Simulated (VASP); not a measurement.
Here is a VASP 6.6.1 calculation.

INCAR

```
SYSTEM = ZrH
PREC = Normal
ENCUT = 520
EDIFF = 1E-4
ISMEAR = 0
SIGMA = 0.15
LREAL = .FALSE.
LASPH = .TRUE.
NELM = 60
ALGO = Fast
ISIF = 3
LWAVE = .FALSE.
LCHARG = .FALSE.
GGA = PE
IBRION = 2
NSW = 24
EDIFFG = -0.08
```

Contents of KPOINTS:

```
Automatic mesh
0
G
  7 7 4
  0 0 0
```

File POSCAR:

```
ZrH
1.0
    2.1950000000     -2.2250000000      0.0000000000
    2.1950000000      2.2250000000      0.0000000000
    0.0000000000      0.0000000000      4.7900000000
Zr H
2 2
Direct
    0.5000000000      0.0000000000      0.0000000000
    0.0000000000      0.5000000000      0.5000000000
    0.0000000000      0.0000000000      0.2500000000
    0.0000000000      0.0000000000      0.7500000000
```

Potentials or basis: VASP PAW PBE potentials, release 64 (Zr_sv, H).

The run is started by

```sh
$ cat potpaw_PBE.64/Zr_sv/POTCAR potpaw_PBE.64/H/POTCAR > POTCAR
$ mpirun -np 1 vasp_std > vasp.out
```

Question: What does it give for the space group after relaxing (to 0.05 Å)?

Answer: Cccm (No. 66).

Question: What does it give for the relaxed cell?

Answer: a = 3.239 Å, b = 3.239 Å, c = 5.002 Å, α = 90.00°, β = 90.00°, γ = 90.82°.

Question: What does it give for the relaxed volume?

Answer: 13.12 Å³/atom.

Question: Estimate the band gap on the k mesh.

Answer: None (metal or under the smearing width).

The path:
| step | energy change (eV) | largest force (eV/Å) | pressure (GPa) | volume (Å³) |
| --- | --- | --- | --- | --- |
| 1 | 0.0000 | 0.0000 | 16.20 | 46.79 |
| 2 | -0.2182 | 0.0000 | -5.20 | 55.26 |
| 3 | -0.2673 | 0.0000 | -0.10 | 52.48 |

Time and hardware: the PBE cell relaxation behind this (4 atoms in its input) took 44 s of wall time on one MPI rank of Intel Xeon Platinum 8375C (Ice Lake). The host was shared, so the time is rough.
